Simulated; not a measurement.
Level of theory: DFT PBE, scalar-relativistic, plane waves, PAW. Cutoff 420 eV, Γ-centred meshes of about 0.25 Å⁻¹ or finer for metals and 0.3 Å⁻¹ for insulators (2π included), Gaussian smearing. No spin polarisation.

This relaxed ZrNbTe3 cell comes from a structure search over trial cells.

```cif
data_structure
_symmetry_space_group_name_H-M 'P2_1/m'
_symmetry_Int_Tables_number 11
_cell_length_a 7.2155
_cell_length_b 3.7580
_cell_length_c 10.0573
_cell_angle_alpha 90.000
_cell_angle_beta 105.253
_cell_angle_gamma 90.000
_cell_volume 263.10
loop_
_atom_site_label
_atom_site_type_symbol
_atom_site_symmetry_multiplicity
_atom_site_Wyckoff_symbol
_atom_site_fract_x
_atom_site_fract_y
_atom_site_fract_z
_atom_site_occupancy
Zr1 Zr 2 e 0.77485 0.25000 0.50077 1
Nb1 Nb 2 e 0.60781 0.25000 0.12497 1
Te1 Te 2 e 0.22105 0.25000 0.00929 1
Te2 Te 2 e 0.50817 0.75000 0.31962 1
Te3 Te 2 e 0.00112 0.25000 0.30371 1
```

Question: Is this structure dynamically stable?

Answer: As far as tested, yes. The phonons on a 1×2×1 q mesh of the computed 10-atom cell show no imaginary mode. (Phonon run: 6×8×4 k mesh, Gaussian smearing of 0.10 eV.) After random moves of the atoms it relaxes back. The optical modes at Γ run from 60 to 252 cm⁻¹. Around Zr lie 6 Te at 2.88–3.06 Å and 1 Nb at 3.65 Å; around Nb lie 6 Te at 2.73–2.94 Å, 2 Nb at 3.20 Å and 1 Zr at 3.65 Å; Te on its first site has 3 Nb at 2.73–2.79 Å; around Te on its second site lie 2 Nb at 2.94 Å and 3 Zr at 2.95–3.06 Å; 1 more site not described.

Spin–orbit coupling, which can matter for Te, is left out. Phonons of metals hang on the k mesh and the smearing.

Wall times, where recorded: PBE cell relaxation (10 atoms), 3.5 min on one thread; PBE phonon run, 21 min on 3 threads. They ran on Intel Xeon 6975P-C (Granite Rapids). Launch command of the longer: `dft run input.yaml --threads 3 --pin off --max-ram 7680MiB --backend cpu --events-out ev --progress --plain --runs-dir out`. The times give a sense of scale, and aren't a controlled comparison. The hosts were shared, and the program was a development build.
